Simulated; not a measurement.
Energy ranking of Hg3PdBr3Cl2 structures

Computed with an electronic-structure code, DFT PBE, scalar-relativistic, plane waves, PAW. Settings: cutoff 420 eV, Γ-centred meshes spaced at most about 0.3 Å⁻¹, and about 0.25 Å⁻¹ or finer for metals (2π included), Gaussian smearing. Spin is collinear in cells that carry moments; the others ran without spin or lost their moments.

The zero of energy is the elements' standard structures at the same level (Cl₂ as a molecule); no fitted shifts are applied. The references include crystalline Br and crystalline Hg.

All energies are static (0 K, no zero-point motion). Only the structures computed here compete, so a lower one can exist. No dispersion correction is applied, so the spacing and binding between layers, chains or molecules are poorly described (P-62m), and this can change margins and order among such cells. Spin–orbit coupling, which can matter for Hg, is left out. In Pmm2, P4/mmm an odd number of electrons in the primitive cell allows no gap without spin; a larger cell or a magnetic state could open one. A magnetic state wasn't ruled out in cells without spin, among them Pmm2, P4/mmm. The reference form of Br is held partly by dispersion forces, which this level lacks. The magnetic state reached may not be the lowest.

Invented guesses were relaxed alike, and ends that match in structure, energy and magnetic state were merged. ΔE counts from the first row. Coordination counts Br or Cl atoms around Hg and Pd (for each partner element, those within 1.25 times its shortest distance or 1.15 times the sum of covalent radii, where it is the nearest in units of that sum or under 1.3; a plus sign parts groups by distance over the sum of covalent radii; the shortest distance is added where it exceeds 1.18 times the sum of covalent radii; a slash parts the counts of unlike sites).

```
#                                        reached from  type and space group  atoms  Å³/atom                            coordination  ΔE (meV/atom)  gap on mesh (eV)           moments
1  a relaxed cell, shaken at random and relaxed again         Pmm2 (No. 25)      9     33.8  Hg 2/2+2 from 3.4 Å/4 from 3.7 Å, Pd 2              0              0.00              none
2                                         random cell      P4/mmm (No. 123)      9     34.0                 Hg 2/4 from 3.7 Å, Pd 2             15              0.00              none
3                             Y3Al3NiGe2 type (P-62m)       P-62m (No. 189)      9     29.4                              Hg 2, Pd 3            142              0.00  parallel, 0.8 μB
4                                         random cell         Pmmm (No. 47)      9     33.9                            Hg 1/4, Pd 2            190              0.00  parallel, 0.7 μB
```

The lowest: Space group Pmm2 (No. 25), orthorhombic, a = 5.437 Å, b = 10.222 Å, c = 5.475 Å. Hg on its first site has 2 Pd at 2.72–2.75 Å; Hg on its second site is surrounded by 2 Pd at 2.72 Å; around Pd lie 2 Br at 2.46 Å and 4 Hg at 2.72–2.75 Å; around Br on a site of symmetry m lie 1 Pd at 2.46 Å and 1 Br at 2.77 Å; Cl has 1 Hg at 2.31 Å; 2 more sites not described. Its energy over the elements is −0.29 eV/atom. A negative formation energy is needed for stability but isn't enough: competing phases decide. An observed structure of this formula, if there is one, may be missing.

```cif
data_structure
_symmetry_space_group_name_H-M 'Pmm2'
_symmetry_Int_Tables_number 25
_cell_length_a 5.4366
_cell_length_b 10.2220
_cell_length_c 5.4751
_cell_angle_alpha 90.000
_cell_angle_beta 90.000
_cell_angle_gamma 90.000
_cell_volume 304.27
loop_
_atom_site_label
_atom_site_type_symbol
_atom_site_symmetry_multiplicity
_atom_site_Wyckoff_symbol
_atom_site_fract_x
_atom_site_fract_y
_atom_site_fract_z
_atom_site_occupancy
Hg1 Hg 1 b 0.00000 0.50000 0.47679 1
Hg2 Hg 1 d 0.50000 0.50000 0.95683 1
Hg3 Hg 1 c 0.50000 0.00000 0.55332 1
Pd1 Pd 1 b 0.00000 0.50000 0.97417 1
Br1 Br 2 g 0.00000 0.26219 0.03724 1
Br2 Br 1 a 0.00000 0.00000 0.90896 1
Cl1 Cl 2 h 0.50000 0.77469 0.52741 1
```

The second: Space group P4/mmm (No. 123), tetragonal, a = 5.416 Å, c = 10.422 Å. Hg on a site of symmetry mmm is surrounded by 2 Pd at 2.71 Å; Pd is surrounded by 2 Br at 2.48 Å and 4 Hg at 2.71 Å; Br on a site of symmetry 4mm has 1 Pd at 2.48 Å and 1 Br at 2.73 Å; around Cl lies 1 Hg at 2.29 Å; 2 more sites not described. Counting Br or Cl atoms around Hg and Pd, the first has Hg 2/2+2 from 3.4 Å/4 from 3.7 Å, Pd 2 and the second has Hg 2/4 from 3.7 Å, Pd 2. Cells relaxed within their symmetry can be saddle points.

```xyz
9
Lattice="5.4156 0.0000 0.0000 0.0000 5.4156 0.0000 0.0000 0.0000 10.4222" Properties=species:S:1:pos:R:3 pbc="T T T"
Hg    0.0000    2.7078    0.0000
Hg    2.7078    0.0000    0.0000
Hg    2.7078    2.7078    5.2111
Pd    0.0000    0.0000    0.0000
Br    0.0000    0.0000    2.4787
Br    0.0000    0.0000    7.9435
Br    0.0000    0.0000    5.2111
Cl    2.7078    2.7078    7.5026
Cl    2.7078    2.7078    2.9196
```

Some types were kept out of the candidates beforehand, so the set may lack a known form.
